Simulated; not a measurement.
# Zr/BP/HfB2: conductance for both polarities, part 2 of 6

Wanted: the change of resistance of Zr/BP/HfB2 with the barrier's polarity. The lower electrode is Zr hcp(0001), the upper one HfB2 AlB2(0001); the barrier is BP zinc blende(111) (whole bilayers). In the first transport cell, after relaxation, the nearest pair of electrode and barrier is Zr–P at 2.70 Å, along the normal, at the lower face and B–P at 2.99 Å, along the normal, too long for a bond, at the upper one. A gap without bonds adds to the barrier. All share a net of side 3.224 Å, which strains the lower electrode by -0.2 %, the upper one by +2.4 % and the barrier by +0.2 %, against typed lattice constants near PBE's. The first steps treat the bulk electrodes alone.

PBE DFT, plane waves, PAW files (the session's first sound run).

So far: Set-up; Layer spacing of the electrode, 2 atoms, electrode Zr hcp(0001); The strained electrode, 3 atoms, electrode HfB2 AlB2(0001).

## 4. Relaxing the interfaces, box 41.4 Å, polarity P face on the lower electrode

System of this step: Zr/BP/HfB2. The cell holds 18 atoms: 4 Zr, 4 P, 8 B and 2 Hf. Cell: a = 3.224 Å, b = 3.224 Å, c = 41.409 Å, α = 90.0°, β = 90.0°, γ = 120.0°. Vacuum lies along c.

Tunnelling depends exponentially on distance, so the interfaces are relaxed first. A short slab in vacuum serves: only the barrier and the layers next to it are taken over, and later cells can add or drop layers in the barrier's middle. The dipole correction removes the field that unlike faces would set up across the vacuum.

input.yaml

```yaml
crystal:
  lattice:
    - [3.224, 0.0, 0.0]
    - [-1.612, 2.7920659018, 0.0]
    - [0.0, 0.0, 41.4091854914]
  atoms:
    - { symbol: Zr, position: [0.0, 0.0, 0.1931938507] }
    - { symbol: Zr, position: [0.33333333, 0.66666667, 0.2557007865] }
    - { symbol: Zr, position: [0.0, 0.0, 0.3182077224] }
    - { symbol: Zr, position: [0.33333333, 0.66666667, 0.3807146582] }
    - { symbol: P, position: [0.33333333, 0.66666667, 0.4500229521] }
    - { symbol: B, position: [0.66666667, 0.33333333, 0.4658596247] }
    - { symbol: P, position: [0.66666667, 0.33333333, 0.5133696424] }
    - { symbol: B, position: [0.0, 0.0, 0.529206315] }
    - { symbol: P, position: [0.0, 0.0, 0.5767163327] }
    - { symbol: B, position: [0.33333333, 0.66666667, 0.5925530053] }
    - { symbol: P, position: [0.33333333, 0.66666667, 0.640063023] }
    - { symbol: B, position: [0.66666667, 0.33333333, 0.6558996956] }
    - { symbol: B, position: [0.0, 0.0, 0.6824638501] }
    - { symbol: B, position: [0.33333333, 0.66666667, 0.6824638501] }
    - { symbol: Hf, position: [0.66666667, 0.33333333, 0.7239112831] }
    - { symbol: B, position: [0.0, 0.0, 0.7653587162] }
    - { symbol: B, position: [0.33333333, 0.66666667, 0.7653587162] }
    - { symbol: Hf, position: [0.66666667, 0.33333333, 0.8068061493] }
kpoints:
  mp_grid: { grid: [8, 8, 1] }
scf:
  occupations: { method: fermi_dirac, width: 0.1 }
  max_iter: 150
hamiltonian:
  xc: pbe
efield:
  axis: 3
  dipole_correction: true
relax:
  f_tol: 0.04
  max_steps: 90
output:
  forces: true
```

Launch:

```
> dft run input.yaml --threads 4 --pin off --max-ram 12288MiB --backend cpu --events-out ev --progress --plain --runs-dir out
```

Numbers of over 12 decimals in the logs are rounded to 6 here.

The program printed:

```text
[...]
Crystal: 18 atoms, lattice volume = 372.750 Å³
Basis set: ecut = 420 eV, 7375 PW (Γ), exchange–correlation on 48×48×576 points (8 copies of the dense FFT grid, shifted against one another)
Bands: 90, of which v1, the nominal top of the filled ones, is band 72 counted from 1 (71 counted from 0)
Symmetry: 6 space group operations
[...]
k-points: 10 of 64 (time reversal used)
[...]
SCF iter   1: F=—  HF=-52447.862259 eV  |F-HF|=—  |Δ(HF+E_count)|=         —  Δρ=1.24e-2  dr2=6.86e1  ethr=1.77e-3  p=-0.082 e·Å  D=-3.96e-2 V/Å  ΔV_dip=1.64 eV  dr2_dipole=1.03e2  V_vac-E_F(+/−)=5.65/3.99 eV  ⟨swp⟩=9.8  Hψ=4685  notcnv=0  defer=2
efield: sawtooth ramp at fractional position 0.9500 (placed from the atoms, in the widest stretch of the axis that holds none; the zero of the levels goes with the place), width 0.1000; the density the first Hamiltonian is built on has a dipole p = -0.082 e·Å; the dipole correction subtracts the counter field D = -3.96e-2 V/Å, which shifts the + side's vacuum level by +1.64 eV against the − side's; the planar-averaged density in the ramp window peaks in size at 1.5e-4 e/Å³
[...]
SCF iter   2: F=—  HF=-52447.451156 eV  |F-HF|=—  |Δ(HF+E_count)|=   4.11e-1  Δρ=3.26e-3  dr2=2.17e-1  ethr=1.77e-3  p=-0.032 e·Å  D=-1.57e-2 V/Å  ΔV_dip=0.65 eV  dr2_dipole=1.10e-1  V_vac-E_F(+/−)=4.79/4.14 eV  ⟨swp⟩=3.0  Hψ=1320  notcnv=0  defer=7
[...]
SCF iter   7: F=-52447.436704 eV  HF=-52447.436731 eV  |F-HF|=2.73e-5  |Δ(HF+E_count)|=   8.73e-6  Δρ=3.23e-5  dr2=1.76e-5  ethr=2.78e-8  p=-0.019 e·Å  D=-9.13e-3 V/Å  ΔV_dip=0.38 eV  dr2_dipole=1.37e-5  V_vac-E_F(+/−)=4.56/4.18 eV  ⟨swp⟩=4.1  Hψ=3875  notcnv=0
WARN: efield: at this solve's end the planar-averaged density reaches 3.01e-5 e/Å³ inside the ramp window [0.9259, 0.0741] (bound 1e-5 e/Å³); the window's nearer edge stands 4.93 Å from this solve's nearest atom along the axis. Its work functions, free energy, forces, stress, dipole, levels and responses can be off, and this figure does not tell by how much. A short vacuum, a low `basis.ecutwfc` or `basis.ecutrho_ratio` and negative occupations (`scf.occupations.method`) can put density there. See the manual's quickstart, § The vacuum guard
SCF 1 converged in 7 iterations: F = -52447.436704 eV  dr2 = 1.76e-5
[...]
relax step   1: F+E_penalty+E_count = -52447.43670403 eV  Δ(F+E_penalty+E_count) = +0.000e0 eV  max|allowed force component| = 4.726e0 eV/Å  Δτ_max = 0.0000 Å  (7 SCF iters, dr2 threshold 4.00e-5 eV, accepted)
[...]
SCF iter   1: F=—  HF=-52448.482743 eV  |F-HF|=—  |Δ(HF+E_count)|=         —  Δρ=1.39e-2  dr2=7.62e0  ethr=3.10e-3  p=-0.019 e·Å  D=-9.13e-3 V/Å  ΔV_dip=0.38 eV  dr2_dipole=1.49e0  V_vac-E_F(+/−)=4.56/4.18 eV  ⟨swp⟩=5.4  Hψ=2562  notcnv=0  defer=5
efield: sawtooth ramp at fractional position 0.9500 (handed on by an earlier solve), width 0.1000; the density the first Hamiltonian is built on has a dipole p = -0.019 e·Å; the dipole correction subtracts the counter field D = -9.13e-3 V/Å, which shifts the + side's vacuum level by +0.38 eV against the − side's; the planar-averaged density in the ramp window peaks in size at 1.6e-5 e/Å³
[...]
SCF iter   2: F=—  HF=-52448.194352 eV  |F-HF|=—  |Δ(HF+E_count)|=   2.88e-1  Δρ=7.09e-3  dr2=5.86e-1  ethr=3.10e-3  p=-0.025 e·Å  D=-1.21e-2 V/Å  ΔV_dip=0.50 eV  dr2_dipole=6.22e-3  V_vac-E_F(+/−)=4.44/3.94 eV  ⟨swp⟩=2.5  Hψ=1451  notcnv=0  defer=7
[...]
SCF iter   8: F=-52448.100887 eV  HF=-52448.100899 eV  |F-HF|=1.23e-5  |Δ(HF+E_count)|=   9.54e-7  Δρ=3.44e-5  dr2=1.60e-5  ethr=6.94e-8  p=-0.020 e·Å  D=-9.74e-3 V/Å  ΔV_dip=0.40 eV  dr2_dipole=7.67e-8  V_vac-E_F(+/−)=4.55/4.15 eV  ⟨swp⟩=3.9  Hψ=3301  notcnv=0
[...]
SCF 2 converged in 8 iterations: F = -52448.100887 eV  dr2 = 1.60e-5
relax step   2: F+E_penalty+E_count = -52448.10088695 eV  Δ(F+E_penalty+E_count) = -6.642e-1 eV  max|allowed force component| = 3.534e0 eV/Å  Δτ_max = 0.1940 Å  (8 SCF iters, dr2 threshold 1.00e-4 eV, accepted)
SCF iter   1: F=—  HF=-52449.380618 eV  |F-HF|=—  |Δ(HF+E_count)|=         —  Δρ=1.55e-2  dr2=9.74e0  ethr=3.10e-3  p=-0.020 e·Å  D=-9.74e-3 V/Å  ΔV_dip=0.40 eV  dr2_dipole=1.74e0  V_vac-E_F(+/−)=4.57/4.17 eV  ⟨swp⟩=5.3  Hψ=2456  notcnv=0  defer=6
[...]
SCF iter   8: F=-52448.961263 eV  HF=-52448.961271 eV  |F-HF|=8.19e-6  |Δ(HF+E_count)|=   2.00e-6  Δρ=2.95e-5  dr2=9.25e-6  ethr=6.94e-8  p=-0.019 e·Å  D=-9.04e-3 V/Å  ΔV_dip=0.37 eV  dr2_dipole=3.57e-7  V_vac-E_F(+/−)=4.55/4.18 eV  ⟨swp⟩=3.3  Hψ=3732  notcnv=0
[...]
SCF 3 converged in 8 iterations: F = -52448.961263 eV  dr2 = 9.25e-6
relax step   3: F+E_penalty+E_count = -52448.96126321 eV  Δ(F+E_penalty+E_count) = -8.604e-1 eV  max|allowed force component| = 1.661e0 eV/Å  Δτ_max = 0.1939 Å  (8 SCF iters, dr2 threshold 1.00e-4 eV, accepted)
[...]
relax step   4: F+E_penalty+E_count = -52449.68509638 eV  Δ(F+E_penalty+E_count) = -7.238e-1 eV  max|allowed force component| = 1.558e0 eV/Å  Δτ_max = 0.1946 Å  (7 SCF iters, dr2 threshold 1.00e-4 eV, accepted)
[...]
relax step   5: F+E_penalty+E_count = -52450.15312117 eV  Δ(F+E_penalty+E_count) = -4.680e-1 eV  max|allowed force component| = 8.811e-1 eV/Å  Δτ_max = 0.1948 Å  (6 SCF iters, dr2 threshold 1.00e-4 eV, accepted)
[...]
relax step   6: F+E_penalty+E_count = -52450.44811970 eV  Δ(F+E_penalty+E_count) = -2.950e-1 eV  max|allowed force component| = 4.757e-1 eV/Å  Δτ_max = 0.2000 Å  (7 SCF iters, dr2 threshold 1.00e-4 eV, accepted)
[...]
relax step   7: F+E_penalty+E_count = -52450.58967167 eV  Δ(F+E_penalty+E_count) = -1.416e-1 eV  max|allowed force component| = 2.648e-1 eV/Å  Δτ_max = 0.2000 Å  (7 SCF iters, dr2 threshold 6.60e-5 eV, accepted)
[...]
relax step   8: F+E_penalty+E_count = -52450.61456364 eV  Δ(F+E_penalty+E_count) = -2.489e-2 eV  max|allowed force component| = 1.534e-1 eV/Å  Δτ_max = 0.1441 Å  (8 SCF iters, dr2 threshold 2.04e-5 eV, accepted)
[...]
relax step   9: F+E_penalty+E_count = -52450.61690467 eV  Δ(F+E_penalty+E_count) = -2.341e-3 eV  max|allowed force component| = 7.339e-2 eV/Å  Δτ_max = 0.0243 Å  (7 SCF iters, dr2 threshold 7.29e-6 eV, accepted)
SCF iter   1: F=—  HF=-52450.617887 eV  |F-HF|=—  |Δ(HF+E_count)|=         —  Δρ=5.96e-4  dr2=1.34e-2  ethr=1.72e-4  p=-0.019 e·Å  D=-9.44e-3 V/Å  ΔV_dip=0.39 eV  dr2_dipole=3.38e-3  V_vac-E_F(+/−)=4.57/4.18 eV  ⟨swp⟩=2.0  Hψ=1281  notcnv=0  defer=9
[...]
SCF iter   7: F=-52450.617609 eV  HF=-52450.617609 eV  |F-HF|=3.38e-8  |Δ(HF+E_count)|=   2.07e-8  Δρ=2.00e-6  dr2=5.23e-8  ethr=6.94e-11  p=-0.020 e·Å  D=-9.52e-3 V/Å  ΔV_dip=0.39 eV  dr2_dipole=6.12e-9  V_vac-E_F(+/−)=4.57/4.18 eV  ⟨swp⟩=4.2  Hψ=4003  notcnv=0
[...]
SCF 10 converged in 7 iterations: F = -52450.617609 eV  dr2 = 5.23e-8
relax step  10: F+E_penalty+E_count = -52450.61760919 eV  Δ(F+E_penalty+E_count) = -7.045e-4 eV  max|allowed force component| = 4.110e-3 eV/Å  Δτ_max = 0.0111 Å  (7 SCF iters, accepted)
SCF converged after 7 iterations
Free energy (F): -52450.617609 eV
[...]
Internal energy: -52450.251692 eV  (E = F + TS)
E sigma→0 (E₀):  -52450.434650 eV
Entropy (-TS):   -0.365917 eV (-20.329 meV/atom)
Fermi energy:    7.654243 eV
Dipole field:    D = -0.009443 V/Å  (p = -0.019453 e·Å, saw-weighted, corrected)
Work function:   Φ+ = 4.5727 eV   Φ− = 4.1818 eV
Levels:          The Fermi level and band energies are counted from a zero that moves with the ramp; work functions are not
Vacuum region:   at the solve's end the planar-averaged density reaches 8.17e-5 e/Å³ inside the ramp window [0.9314, 0.0797] (bound 1e-5 e/Å³)
[...]
--- Forces (eV/Å), atoms counted from 1 ---
  atom   1  Zr     0.00000000    -0.00000000     0.00083590
  atom   2  Zr     0.00000000     0.00000000     0.00043429
  atom   3  Zr    -0.00000000    -0.00000000    -0.00004732
  atom   4  Zr     0.00000000     0.00000000     0.00175942
  atom   5  P      0.00000000    -0.00000000    -0.00058980
  atom   6  B      0.00000000     0.00000000     0.00054739
  atom   7  P     -0.00000000    -0.00000000    -0.00028900
  atom   8  B      0.00000000     0.00000000     0.00173184
  atom   9  P      0.00000000    -0.00000000    -0.00330496
  atom  10  B      0.00000000     0.00000000     0.00410799
  atom  11  P      0.00000000    -0.00000000    -0.00375347
  atom  12  B      0.00000000     0.00000000    -0.00007676
  atom  13  B      0.00000000    -0.00000000     0.00347376
  atom  14  B      0.00000000     0.00000000    -0.00343338
  atom  15  Hf     0.00000000     0.00000000    -0.00145058
  atom  16  B      0.00000000    -0.00000000    -0.00106481
  atom  17  B      0.00000000     0.00000000     0.00225719
  atom  18  Hf    -0.00000000     0.00000000    -0.00117272
  max |Σ_I F_I| component: 3.50e-5 eV/Å
--- Relaxed structure (10 steps of the walk, 10 accepted, 0 SCFs on fresh bases) ---
  F+E_penalty+E_count = -52450.61760919 eV   max|allowed force component| = 4.110e-3 eV/Å
  atoms:
    - { symbol: Zr, position: [4.4523291189493456e-18, -3.597944988168541e-17, 0.187157] }
    - { symbol: Zr, position: [0.333333, 0.666667, 0.246296] }
    - { symbol: Zr, position: [1.0509817808609497e-18, -3.597944988168541e-17, 0.310106] }
    - { symbol: Zr, position: [0.333333, 0.666667, 0.373813] }
    - { symbol: P, position: [0.333333, 0.666667, 0.439111] }
    - { symbol: B, position: [0.666667, 0.333333, 0.455429] }
    - { symbol: P, position: [0.666667, 0.333333, 0.503073] }
    - { symbol: B, position: [-2.613753589663808e-18, -3.59794498816854e-17, 0.518878] }
    - { symbol: P, position: [-2.288931385991313e-18, -3.597944988168539e-17, 0.566586] }
    - { symbol: B, position: [0.333333, 0.666667, 0.582085] }
    - { symbol: P, position: [0.333333, 0.666667, 0.631108] }
    - { symbol: B, position: [0.666667, 0.333333, 0.642180] }
    - { symbol: B, position: [4.7534277474795117e-17, -3.59794498816854e-17, 0.702592] }
    - { symbol: B, position: [0.333333, 0.666667, 0.703209] }
    - { symbol: Hf, position: [0.666667, 0.333333, 0.742367] }
    - { symbol: B, position: [4.6069469910696236e-17, -3.5979449881685386e-17, 0.784597] }
    - { symbol: B, position: [0.333333, 0.666667, 0.784534] }
    - { symbol: Hf, position: [0.666667, 0.333333, 0.824748] }
```

Run time: 94 s. Hardware: 4 threads of Arm Neoverse V1, shared host; peak memory 1.1 GiB.

Step by step:

| step | energy less that of the first step (eV) | largest force component (eV/Å) |
| --- | --- | --- |
| 1 | 0.0000 | 4.7259 |
| 2 | -0.6642 | 3.5341 |
| 3 | -1.5246 | 1.6607 |
| 4 | -2.2484 | 1.5581 |
| 5 | -2.7164 | 0.8811 |
| 6 | -3.0114 | 0.4757 |
| 7 | -3.1530 | 0.2648 |
| 8 | -3.1779 | 0.1535 |
| 9 | -3.1802 | 0.0734 |
| 10 | -3.1809 | 0.0041 |

Forces are held to the 6 operations that the run works with; a distortion that breaks them can't arise in this run.

The atoms that moved most (Å):

| atom | dx | dy | dz | length |
| --- | --- | --- | --- | --- |
| B14 | 0.000 | 0.000 | 0.859 | 0.859 |
| B13 | 0.000 | 0.000 | 0.833 | 0.833 |
| B16 | 0.000 | 0.000 | 0.797 | 0.797 |
| B17 | 0.000 | 0.000 | 0.794 | 0.794 |
| Hf15 | 0.000 | 0.000 | 0.764 | 0.764 |
| Hf18 | 0.000 | 0.000 | 0.743 | 0.743 |
| B12 | 0.000 | 0.000 | -0.568 | 0.568 |
| P5 | 0.000 | 0.000 | -0.452 | 0.452 |

Numbers from this step:

| Quantity | Value |
| --- | --- |
| free energy | -52450.6176 eV |
| Fermi energy | 7.654 eV |

The largest force component on a free atom ends at 0.0041 eV/Å. At one or more of this run's solves the program warned of density in the dipole ramp over its bound, where dipole, forces and levels can be off.

(Continued in part 3 of 6.)

[Logs are printed without paths, hosts, clocks, repeated set-up lines and the standing remarks that a program may print on its own settings, such as how far it seeks lower states.]

[Hosts, paths, dates, database ids (printed as entryN), source tags and the programs' standing remarks are cut or masked in the printed files.]
